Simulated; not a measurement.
All numbers below come from DFT PBE, scalar-relativistic, plane waves, PAW. All cells share a 420 eV cutoff and Γ-centred k meshes spaced about 0.3 Å⁻¹ or finer (0.25 for metals, 2π included). No spin polarisation.

A search over trial structures of W₂C₃ gave this relaxed cell.

```xyz
10
Lattice="2.9558 0.0000 0.0000 -1.4779 2.5598 0.0000 0.0000 0.0000 12.8286" Properties=species:S:1:pos:R:3 pbc="T T T"
W     1.4779    0.8533    8.1879
W     1.4779    0.8533   11.0550
W     0.0000    1.7065    4.6407
W     0.0000    1.7065    1.7736
C     1.4779    0.8533    5.9246
C     0.0000    1.7065    6.9040
C     0.0000    1.7065    9.6214
C     0.0000    1.7065   12.3389
C     1.4779    0.8533    0.4897
C     1.4779    0.8533    3.2071
```

Wave vectors count in units of this cell's reciprocal vectors.

Question: Is this structure dynamically stable?

Answer: No. The phonons at Γ go imaginary, to 236i cm⁻¹ at q = (0.00, 0.00, 0.00). (Phonon run: 12×12×4 k mesh, Gaussian smearing of 0.10 eV.) With atoms moved at random and symmetry off, it falls by 254 meV/atom into Cmcm (No. 63). Conventional cell: a = 2.962 Å, b = 5.229 Å, c = 12.899 Å. Around W lie 6 C at 2.13–2.28 Å, 1 C at 2.50 Å and 7 W at 2.82–3.00 Å; C on a site of symmetry m is surrounded by 1 C at 1.40 Å, 3 W at 2.13–2.18 Å, 1 W at 2.50 Å and 2 C at 2.50 Å; C on a site of symmetry m2m is surrounded by 6 W at 2.21–2.28 Å.

```
CELL_PARAMETERS angstrom
1.48075 -2.61475 0.00000
1.48075 2.61475 0.00000
0.00000 0.00000 12.89861
ATOMIC_POSITIONS crystal
W 0.25026 0.74974 0.14053
W 0.25026 0.74974 0.35946
W 0.74974 0.25026 0.85947
W 0.74974 0.25026 0.64053
C 0.08677 0.91323 0.95843
C 0.91323 0.08677 0.04157
C 0.90839 0.09161 0.25000
C 0.91323 0.08677 0.45843
C 0.08677 0.91323 0.54157
C 0.09161 0.90839 0.75000
```

These runs have no spin–orbit coupling, which can matter for W. Phonons of metals hang on the k mesh and the smearing.

Wall time of the runs, where recorded: PBE cell relaxation (2 runs, 10 atoms), 95 s to 2.9 min each on 1 to 4 threads; PBE phonon run, 4.7 min on 3 threads. They ran on Intel Xeon Platinum 8259CL (Skylake/Cascade Lake). Launch command of the longest: `dft run input.yaml --threads 3 --pin off --max-ram 7680MiB --backend cpu --events-out ev --progress --plain --runs-dir out`. This isn't a like-for-like benchmark. The hosts were shared, so the times are rough. The program was a development build.
